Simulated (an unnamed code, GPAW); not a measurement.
## A script for AlGa3As4 (GLLB-SC)

These are simulated results from GPAW 26.7.0, not measurements. The cell was built from a prototype and was relaxed with r2SCAN in plane waves (unnamed code). It may be hypothetical. All runs are without spin polarisation.

The symmetry is Pmm2 (No. 25, orthorhombic); a = 4.013 Å, b = 8.021 Å, c = 5.664 Å in the conventional setting, 22.79 Å³ an atom. Around Al lie 4 As at 2.45–2.46 Å; around As lie 2 Al at 2.45 Å and 2 Ga at 2.46 Å; around Ga lie 4 As at 2.45–2.46 Å; around As lie 3 Ga at 2.45–2.46 Å and 1 Al at 2.46 Å; around As lie 4 Ga at 2.45–2.46 Å.

GLLB-SC is a model potential. Its fundamental gap is the Kohn-Sham gap plus a derivative discontinuity, which the script evaluates at the band edges among the listed k points. Its total energy isn't variational and serves nothing here.

The script, run.py:

```python
import json
from ase import Atoms
from gpaw import GPAW, PW, FermiDirac

atoms = Atoms(['Al', 'As', 'Ga', 'As', 'Ga', 'As', 'Ga', 'As'],
              cell=[[4.01258244, 0.0, 0.0], [0.0, 8.02074986, 0.0], [0.0, 0.0, 5.66432062]],
              scaled_positions=[[0.0, 0.0, 0.000949435], [0.5, 0.0, 0.249944401], [0.5, 0.25054252, 0.50004221], [0.0, 0.249876078, 0.750231566], [0.0, 0.5, -0.000697599], [0.5, 0.5, 0.24925621], [0.5, 0.74945748, 0.50004221], [0.0, 0.750123922, 0.750231566]],
              pbc=True)
calc = GPAW(mode=PW(400), xc='GLLBSC', kpts={'size': (4, 2, 4), 'gamma': True},
            occupations=FermiDirac(0.02), maxiter=100, legacy_gpaw=True, txt='gpaw.txt')
atoms.calc = calc
res = {'energy': atoms.get_potential_energy(force_consistent=True)}
res['electrons'] = calc.get_number_of_electrons()
res['k'] = calc.get_ibz_k_points().tolist()
res['levels'] = [calc.get_eigenvalues(kpt=i).tolist() for i in range(len(res['k']))]
points = [[0.0, 0.0, 0.0], [0.5, 0.0, 0.0], [0.5, 0.5, 0.0], [0.0, 0.5, 0.0], [0.0, 0.0, 0.5], [0.5, 0.0, 0.5], [0.5, 0.5, 0.5], [0.0, 0.5, 0.5]]
bands = calc.fixed_density(kpts=points, symmetry='off', nbands=round(res['electrons']) // 2 + 6, convergence={'bands': -2}, txt='bands.txt')
res['points'] = [bands.get_eigenvalues(kpt=i).tolist() for i in range(len(points))]
homo, lumo = bands.get_homo_lumo()
potential = calc.hamiltonian.xc.response.calculate_discontinuity_potential(homo, lumo)
res['discontinuity'] = bands.hamiltonian.xc.response.calculate_discontinuity(potential)
json.dump(res, open('results.json', 'w'))
print('free energy (eV):', round(res['energy'], 5))
```

Command: `python run.py`.

The log gpaw.txt, trimmed of paths, versions and times, then the last line on the terminal. An iter line gives the energy in eV and the logarithms of the changes of orbitals (plane waves alone) and density (c: converged):

```
___ ___ ___ _ _ _
 |   |   |_  | | | |

 | | | | | . | | | |

 |__ |  _|___|_____|  26.7.0
 |___|_|

Input parameters:
  kpts: {gamma: True,
         size: (4, 2, 4)}
  maxiter: 100
  mode: {ecut: 400.0,
         name: pw}
  occupations: {fixmagmom: False,
                name: fermi-dirac,
                width: 0.02}
  xc: GLLBSC

System changes: positions, numbers, cell, pbc, initial_charges, initial_magmoms

Initialize ...

species:
  Al:
    name:    Aluminium
    Z:       13.0
    valence: 3
    core:    10
    charge:  0.0  # [|e|]
    compensation charges:
      type: gauss
      rc: 0.34  # [Å]
      lmax: 2
    cutoffs:
      filter: 1.91  # [Å]
      core: 2.36  # [Å]
    projectors
    | kind |    occ | energy [eV] | rcut [Å] |

    |------|--------|-------------|----------|

    |   3s |  2.000 |      -7.950 |    1.085 |

    |   3p |  1.000 |      -3.225 |    1.085 |

    |    s |        |      19.261 |    1.085 |

    |    p |        |      23.986 |    1.085 |

    |    d |        |       0.000 |    1.085 |

    Using partial waves for Al as LCAO basis

  As:
    name:    Arsenic
    Z:       33.0
    valence: 5
    core:    28
    charge:  0.0  # [|e|]
    compensation charges:
      type: gauss
      rc: 0.33  # [Å]
      lmax: 2
    cutoffs:
      filter: 1.87  # [Å]
      core: 2.96  # [Å]
    projectors
    | kind |    occ | energy [eV] | rcut [Å] |

    |------|--------|-------------|----------|

    |   4s |  2.000 |     -16.478 |    1.058 |

    |   4p |  3.000 |      -7.456 |    1.058 |

    |    s |        |      10.734 |    1.058 |

    |    p |        |      19.755 |    1.058 |

    |    d |        |       0.000 |    1.058 |

    Using partial waves for As as LCAO basis

  Ga:
    name:    Gallium
    Z:       31.0
    valence: 3
    core:    28
    charge:  0.0  # [|e|]
    compensation charges:
      type: gauss
      rc: 0.37  # [Å]
      lmax: 2
    cutoffs:
      filter: 2.06  # [Å]
      core: 4.02  # [Å]
    projectors
    | kind |    occ | energy [eV] | rcut [Å] |

    |------|--------|-------------|----------|

    |   4s |  2.000 |      -9.380 |    1.164 |

    |   4p |  1.000 |      -3.146 |    1.164 |

    |    s |        |      17.831 |    1.164 |

    |    p |        |      24.065 |    1.164 |

    |    d |        |       0.000 |    1.164 |

    Using partial waves for Ga as LCAO basis

Reference energy: -410956.117281  # eV

Spin-paired calculation

Convergence criteria:
 Maximum [total energy] change in last 3 cyles: 0.0005 eV / valence electron
 Maximum integral of absolute [dens]ity change: 0.0001 electrons / valence electron
 Maximum integral of absolute [eigenst]ate change: 4e-08 eV^2 / valence electron
 Maximum number of scf [iter]ations: 100
 (Square brackets indicate name in SCF output, whereas a 'c' in
 the SCF output indicates the quantity has converged.)

Symmetries present (total): 4

  ( 1  0  0)  ( 1  0  0)  (-1  0  0)  (-1  0  0)
  ( 0  1  0)  ( 0 -1  0)  ( 0  1  0)  ( 0 -1  0)
  ( 0  0  1)  ( 0  0  1)  ( 0  0  1)  ( 0  0  1)

32 k-points: 4 x 2 x 4 Monkhorst-Pack grid + [1/8,1/4,1/8]
18 k-points in the irreducible part of the Brillouin zone
       k-points in crystal coordinates                weights
   0:     0.00000000    0.00000000    0.00000000          1/32
   1:     0.00000000    0.00000000    0.25000000          2/32
   2:     0.00000000    0.00000000    0.50000000          1/32
   3:     0.00000000    0.50000000    0.00000000          1/32
   4:     0.00000000    0.50000000    0.25000000          2/32
   5:     0.00000000    0.50000000    0.50000000          1/32
   6:     0.25000000    0.00000000    0.00000000          2/32
   7:     0.25000000    0.00000000    0.25000000          4/32
   8:     0.25000000    0.00000000    0.50000000          2/32
   9:     0.25000000    0.50000000    0.00000000          2/32
          ...
  17:     0.50000000    0.50000000    0.50000000          1/32

Wave functions: Plane wave expansion
  Cutoff energy: 400.000 eV
  Number of coefficients (min, max): 3268, 3362
  Pulay-stress correction: 0.000000 eV/Ang^3 (de/decut=0.000000)
  Using FFTW library
  ScaLapack parameters: grid=1x1, blocksize=None
  Wavefunction extrapolation:
    Improved wavefunction reuse through dual PAW basis

Occupation numbers: Fermi-Dirac:
  width: 0.0200  # eV

Eigensolver
   Davidson(niter=2)

Densities:
  Coarse grid: 20*40*27 grid
  Fine grid: 40*80*54 grid
  Total Charge: 0.000000

Density mixing:
  Method: separate
  Backend: msr1
  Linear mixing parameter: 0.05
  old densities: 10
  Width of damping distribution: 1.1
  Damping of long wavelength oscillations: 20

Hamiltonian:
  XC and Coulomb potentials evaluated on a 40*80*54 grid
  Using the GLLBSC Exchange-Correlation functional
  External potential:
    NoExternalPotential

XC parameters: GLLBSC functional being used consists of
  -----------------------------------------------------------------------
  | Weight | Module     | Description                                   |

  -----------------------------------------------------------------------
  |  1.000 | SCREENING  | GGA_X_PBE_SOL with 2 nearest neighbor stencil |

  |  1.000 | RESPONSE   | eps=0.0500 eV                                 |

  |  1.000 | XC         | GGA_C_PBE_SOL with 2 nearest neighbor stencil |

  -----------------------------------------------------------------------

Total number of cores used: 1

Number of atoms: 8
Number of atomic orbitals: 32
Number of bands in calculation: 24
Number of valence electrons: 32
Bands to converge: occupied

... initialized

Initializing position-dependent things.

Density initialized from atomic densities
Creating initial wave functions:
  24 bands from LCAO basis set

      .---------.
     /|         |

    / |         |

   /Gas         |

  /   |         |

 *As  |   Ga    |

 |    |         |

 |    .Ga-------.
 |   /   As    /
 |  /         /
 | /  As     /
 |/         /
 Al--------*
Positions:
   0 Al     0.000000    0.000000    0.005378    ( 0.0000,  0.0000,  0.0000)
   1 As     2.006291    0.000000    1.415765    ( 0.0000,  0.0000,  0.0000)
   2 Ga     2.006291    2.009539    2.832399    ( 0.0000,  0.0000,  0.0000)
   3 As     0.000000    2.004194    4.249552    ( 0.0000,  0.0000,  0.0000)
   4 Ga     0.000000    4.010375   -0.003951    ( 0.0000,  0.0000,  0.0000)
   5 As     2.006291    4.010375    1.411867    ( 0.0000,  0.0000,  0.0000)
   6 Ga     2.006291    6.011211    2.832399    ( 0.0000,  0.0000,  0.0000)
   7 As     0.000000    6.016556    4.249552    ( 0.0000,  0.0000,  0.0000)

Unit cell:
           periodic     x           y           z      points  spacing
  1. axis:    yes    4.012582    0.000000    0.000000    20     0.2006
  2. axis:    yes    0.000000    8.020750    0.000000    40     0.2005
  3. axis:    yes    0.000000    0.000000    5.664321    27     0.2098

  Lengths:   4.012582   8.020750   5.664321
  Angles:   90.000000  90.000000  90.000000

Effective grid spacing dv^(1/3) = 0.2036

iter:   1   -35.338541
iter:   2   -37.164335   -1.30  -0.76
iter:   3   -37.544614   -0.77  -0.74
iter:   4   -36.356011   -1.70  -0.71
iter:   5   -36.125855   -2.29  -0.88
iter:   6   -36.344159   -1.70  -1.02
iter:   7   -36.230297   -2.94  -1.85
iter:   8   -36.186019   -3.78  -1.77
iter:   9   -36.194088   -3.15  -1.66
iter:  10   -36.215572   -4.14  -2.58
iter:  11   -36.196060   -5.19  -3.01
iter:  12   -36.195685   -5.75  -2.96
iter:  13   -36.195711c  -6.72  -3.67
iter:  14   -36.192449c  -7.02  -3.79
iter:  15   -36.193427c  -8.12c -4.38c

Converged after 15 iterations.

Energy contributions relative to reference atoms: (reference = -410956.117281)

Kinetic:       +168.076722
Potential:     -150.647521
External:        +0.000000
XC:             -54.519982
Entropy (-ST):   -0.000000
Local:           +0.897354
SIC:             +0.000000
--------------------------
Free energy:    -36.193427
Extrapolated:   -36.193427

GLLBSC response reference energy: 3.96124 eV (from HOMO)

Showing only first 2 kpts
 Kpt  Band  Eigenvalues  Occupancy
  0    14      3.96099    2.00000
  0    15      3.96113    2.00000
  0    16      5.07883    0.00000
  0    17      5.65212    0.00000

  1    14      3.38240    2.00000
  1    15      3.38748    2.00000
  1    16      5.67968    0.00000
  1    17      6.30169    0.00000

Fermi level: 4.68414

Gap: 1.118 eV
Transition (v -> c):
  (s=0, k=0, n=15, [0.00, 0.00, 0.00]) -> (s=0, k=0, n=16, [0.00, 0.00, 0.00])
No difference between direct/indirect transitions

free energy (eV): -36.19343
```

The gap in the log is over the mesh alone; results.json adds the listed points. GLLB-SC gives a gap of 1.50 eV (1.118 eV Kohn-Sham over the listed points plus 0.381 eV discontinuity). On the same cell, plane-wave PBE (unnamed code, 6×4×4 k points and the special points) gives a gap of 0.81 eV and r2SCAN a gap of 1.31 eV; on shared hosts these took about 48 and 82 core-seconds on the 8-atom cell. Semilocal gaps usually lie below measured ones.

Spin-orbit coupling is left out.
